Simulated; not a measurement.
Pressure against volume in CrPdN2

The cell was found from a structure generator's guess, not taken from experiment.

Theory: DFT PBE, scalar-relativistic, plane waves, PAW. Settings of the last relaxation (4-atom cell): 420 eV, 12×12×12 k points, Gaussian smearing of 0.10 eV, collinear spin.

```
Cr Pd N
1.0
     1.38896    0.80192    6.20062
    -1.38896    0.80192    6.20062
     0.00000   -1.60383    6.20062
Cr Pd N
1 1 2
Direct
  0.00000 0.00000 0.00000
  0.50000 0.50000 0.50000
  0.39332 0.39332 0.39332
  0.60668 0.60668 0.60668
```

The cell was set to several volumes, with shape and atoms relaxed at each where symmetry leaves them free. Pressure is positive in compression, and energies count from the lowest row. No row has a gap on its mesh.

```tsv
row	V (Å³/atom)	P (GPa)	ΔE (meV/atom)	largest moment (μB)
1	9.116	36.06	122.7	0.00
2	9.427	24.14	64.8	0.00
3	9.738	?	?	?
4	10.049	6.91	6.6	0.55
5	10.360	-0.02	0.0	0.66
6	10.670	-5.70	5.6	0.78
7	10.981	-10.28	21.4	0.91
8	11.396	-14.80	54.4	1.13
```

Question: Find B = −V·ΔP/ΔV from rows 4 and 6 and from rows 1 and 2, and from the two its slope B′ and its value B0 at zero pressure.

Answer: Rows 4 and 6 give −(10.049 + 10.670)/2 × (-5.70 − (6.91))/(10.670 − 10.049) = 210.4 GPa at a mean pressure of 0.60 GPa. Rows 1 and 2 give −(9.116 + 9.427)/2 × (24.14 − (36.06))/(9.427 − 9.116) = 355.4 GPa at a mean pressure of 30.10 GPa. So B′ = (355.4 − 210.4)/(30.10 − (0.60)) = 4.92 and B0 = 210.4 − 4.92 × (0.60) = 207.4 GPa. A third-order Birch–Murnaghan fit to all the energies gives B0 = 203.5 GPa and B′ = 4.8.

Question: Estimate the pressure and energy of row 3.

Answer: From row 5, V0 = 10.360 × (1 + (-0.02)/207.4) = 10.359 Å³/atom. Murnaghan's form P = (B0/B′)·[(V0/V)^B′ − 1] gives (207.4/4.92) × [(10.359/9.738)^4.92 − 1] = 14.98 GPa; the computed pressure is 14.50 GPa, so the estimate is off by +0.48 GPa. The work of compression from row 4, with the mean of the two pressures, gives ΔE = 6.6 + (14.98 + 6.91)/2 × (10.049 − 9.738)/160.2 × 1000 = 27.8 meV/atom (1 eV/Å³ = 160.2 GPa); the computed value is 27.8 meV/atom. Its largest moment is 0.29 μB.

Another magnetic order may lie lower. All volumes keep the k mesh of the relaxed cell. The moments change along the series, which bends the curve. A structure relaxed within its symmetry needn't be a true minimum.

Wall times with 4 atoms in the input, where recorded: PBE cell relaxation (2 runs), 34 s to 1.8 min each; PBE fixed-volume relaxation (7 runs), 1.7 to 2 min each. They ran on one thread of Arm Neoverse V2. Launch command: `dft run input.yaml --threads 1 --pin off --max-ram 2560MiB --backend cpu --events-out ev --progress --plain --runs-dir out`. This isn't a like-for-like benchmark. The hosts were shared, so the times are rough. The program was a development build.
